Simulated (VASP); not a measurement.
# GaN: electron localisation function

GaN, P6_3mc (no. 186), 4 atoms in the cell. LDA, electron localisation function; PAW potentials Ga_d, N (LDA set).

## Input

INCAR:
```
SYSTEM = GaN
PREC = Accurate
ENCUT = 700
EDIFF = 1E-6
ISMEAR = 0
SIGMA = 0.02
LASPH = .True.
LREAL = .False.
ALGO = Normal
NELM = 120
LWAVE = .False.
LCHARG = .False.
NBANDS = 26
GGA = CA
LELF = .True.
NPAR = 1
```

KPOINTS:
```
Automatic mesh
0
Gamma
  14 14 8
  0 0 0
```

POSCAR:
```
GaN
1.0
    3.1800000000      0.0000000000      0.0000000000
   -1.5900000000      2.7539607840      0.0000000000
    0.0000000000      0.0000000000      5.1660000000
Ga N
2 2
Direct
    0.6666666667      0.3333333333      0.5000000000
    0.3333333333      0.6666666667      0.0000000000
    0.6666666667      0.3333333333      0.8750000000
    0.3333333333      0.6666666667      0.3750000000
```

Commands:
```
cat potpaw_LDA.64/Ga_d/POTCAR potpaw_LDA.64/N/POTCAR > POTCAR
mpirun -np 4 vasp_std > vasp.out
```

## Result

- Largest ELF outside the core and semicore shells: 0.855
- Largest ELF farther than 0.7 Å from a nucleus: 0.845

ELF midway between the nearest atoms of each pair of elements:

| Atoms | Distance (Å) | ELF |
|---|---|---|
| Ga-N | 1.937 | 0.545 |

ELF along the shortest bond, outside the cores:

| Distance from the first atom (Å) | ELF |
|---|---|
| 0.58 | 0.185 |
| 0.68 | 0.309 |
| 0.77 | 0.397 |
| 0.87 | 0.464 |
| 0.97 | 0.545 |
| 1.07 | 0.679 |
| 1.16 | 0.803 |
| 1.26 | 0.850 |
| 1.36 | 0.850 |

VASP 6.6.1 took 38 s on 4 cores (AMD EPYC 9R45 (Zen 5)), a shared host.
